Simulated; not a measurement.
Cd₂TeSe as one 4-atom ordering (R3m) on the zincblende lattice, relaxed with r2SCAN, was run in a plane-wave code under altered settings. All numbers are computed, without spin polarisation but where a row says otherwise.

```
CELL_PARAMETERS angstrom
2.24532 1.29633 7.33005
-2.24532 1.29633 7.33005
0.00000 -2.59267 7.33005
ATOMIC_POSITIONS crystal
Se 0.99907 0.99907 0.99907
Te 0.50106 0.50106 0.50106
Cd 0.63013 0.63013 0.63013
Cd 0.11974 0.11974 0.11974
```

The base run's other keys:
```yaml
kpoints:
  mp_grid: { grid: [4, 4, 4] }
hamiltonian:
  xc: hse06
scf:
  occupations: { method: fixed }
  n_extra_bands: 5
```

It takes 18 iterations with 2467 plane waves at 420 eV and 13 k points, and leaves a mean stress of +0.20 GPa. The gap over this mesh is 1.035 eV. It ran on 4 threads of Arm Neoverse V1 (shared host).

Outcomes, with energy and stress as changes against the base:
```tsv
setting	outcome	ΔF (meV/atom)	Δ mean stress (GPa)	gap on the mesh (eV)	iterations	wall time
PBE hybrid, exx coeff -0.2, omega 0.2078 1/Å	refused	–	–	–	–	0.01 s
PBE hybrid, exx coeff -0.2, omega 0.1 1/Å	refused	–	–	–	–	0.01 s
scf.mixing.ndim: 30	converged	0.0	0.0	1.035	18	47 s
```
A dash marks a value that wasn't obtained or can't be compared. Stress is positive in compression. The base took 48 s.

- PBE hybrid, exx coeff -0.2, omega 0.2078 1/Å. The input is refused before any iteration. Error: invalid value for `hamiltonian.xc.exx.coeff`: must be finite and in (0, 1]; got -0.2
- PBE hybrid, exx coeff -0.2, omega 0.1 1/Å. The program doesn't start. Error: invalid value for `hamiltonian.xc.exx.coeff`: must be finite and in (0, 1]; got -0.2

Within 1 meV an atom, 0.1 GPa and 0.005 eV of the base stay: scf.mixing.ndim: 30.

Spin-orbit coupling is left out, which matters wherever the heavy atoms make up the band edges.

The program warns that its thresholds are loose for a hybrid's stress.
